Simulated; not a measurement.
Level of theory: DFT PBE, scalar-relativistic, plane waves, PAW, and for the lanthanide a 4f-in-core norm-conserving potential. All cells share a 660 eV cutoff and Γ-centred k meshes spaced at most about 0.3 Å⁻¹ (about 0.25 or finer for metals, 2π included). No spin polarisation in the final relaxations.

These are static total energies at zero pressure.

Compare these two cells of Nd2GeB, each relaxed at this level.

1. Space group P4/mmm (No. 123), tetragonal, a = 5.290 Å, c = 3.566 Å. Nd is surrounded by 2 B at 2.65 Å and 4 Ge at 3.19 Å; Ge has 8 Nd at 3.19 Å and 2 Ge at 3.57 Å; B is surrounded by 4 Nd at 2.65 Å.

2. Space group P4/mmm (No. 123), tetragonal, a = 3.328 Å, c = 7.808 Å. Around Nd lie 4 B at 2.92 Å, 4 Ge at 3.21 Å and 5 Nd at 3.33–3.45 Å; Ge is surrounded by 8 Nd at 3.21 Å, 4 Ge at 3.33 Å and 2 B at 3.90 Å; B has 8 Nd at 2.92 Å, 4 B at 3.33 Å and 2 Ge at 3.90 Å.

**Question.** Which form is favoured at zero pressure, and by what margin per atom?

**Answer.** Cell 2 is lower, by 218 meV/atom. Cell 1 has space group P4/mmm (No. 123), 25.0 Å³/atom and no gap on its mesh; cell 2 has space group P4/mmm (No. 123), 21.6 Å³/atom and no gap. Counting B or Ge atoms around Nd (for each partner element, those within 1.25 times its shortest distance or 1.15 times the sum of covalent radii, where it is the nearest in units of that sum or under 1.3), cell 1 has Nd 6 and cell 2 has Nd 8. The denser one is the lower, and pressure would at first widen the difference. Both come from invented guesses. A third cell relaxed alike, in P-3m1, lies 34 meV/atom below the lower of the two.

Cells relaxed within their symmetry can be saddle points.

The lanthanide is trivalent by construction, without f bands, f moments or other valences.

Timing: 3 of the runs behind this (PBE cell relaxation; inputs of 4 atoms) needed 8 to 8.3 min of wall time each, on one thread of Intel Xeon at 2.5 GHz (Skylake/Cascade Lake). Launch command: `dft run input.yaml --threads 1 --pin off --max-ram 2560MiB --backend cpu --events-out ev --progress --plain --runs-dir out`. The hosts were shared with other jobs. The program was a development build.
